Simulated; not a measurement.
Method: DFT PBE, scalar-relativistic, plane waves, PAW, and for the lanthanide a 4f-in-core norm-conserving potential. Settings: cutoff 660 eV, Γ-centred meshes spaced at most about 0.3 Å⁻¹, and about 0.25 Å⁻¹ or finer for metals (2π included), Gaussian smearing. No spin polarisation.

Each guess is relaxed in cell and atoms at zero pressure, on a coarse mesh first where it starts far from rest and then on a converged one. The steps can't lower the symmetry of the start, but it can rise. Energies are static (0 K, no zero-point motion).

This guess for PrZn isn't its lowest structure:

```yaml
crystal:
  lattice:
    - [3.37749, 0.00000, 0.00000]
    - [-1.68874, 2.92499, 0.00000]
    - [0.00000, 0.00000, 5.28515]
  atoms:
    - { symbol: Pr, position: [0.66667, 0.33333, 0.50000] }
    - { symbol: Zn, position: [0.33333, 0.66667, 0.00000] }
```

Problem. Where does the relaxation end?

Solution. P-6m2 at 26.1 Å³/atom → P-6m2 (tungsten carbide type) at 27.5 Å³/atom. Conventional cell: a = 3.680 Å, c = 4.696 Å. Around Pr lie 6 Zn at 3.17 Å and 6 Pr at 3.68 Å; Zn has 6 Pr at 3.17 Å and 6 Zn at 3.68 Å.

```yaml
crystal:
  lattice:
    - [3.68043, 0.00000, 0.00000]
    - [-1.84022, 3.18735, 0.00000]
    - [0.00000, 0.00000, 4.69641]
  atoms:
    - { symbol: Pr, position: [0.66667, 0.33333, 0.50000] }
    - { symbol: Zn, position: [0.33333, 0.66667, 0.00000] }
```

Problem. Compare it with the lowest PrZn structure at this level.

Solution. It lies 272 meV/atom above the lowest of the 4 forms computed, a structure that the Crystallography Open Database (COD) lists, of the caesium chloride type. Space group Pm-3m (No. 221), cubic, a = 3.705 Å. Pr is surrounded by 8 Zn at 3.21 Å and 6 Pr at 3.71 Å; around Zn lie 8 Pr at 3.21 Å and 6 Zn at 3.71 Å. That form has 25.4 Å³/atom and no gap on its mesh, nor has the guess's end. Counting all near atoms (those within 1.25 times the shortest distance at each site; a plus sign parts nearer from farther groups), the guess's end has Pr 6+6, Zn 6+6 and the lowest form has Pr 8+6, Zn 8+6.

Some structure types and database cells were kept out of the candidates from the start, so a known form may be missing.

The lanthanide is trivalent by construction, without f bands, f moments or other valences.
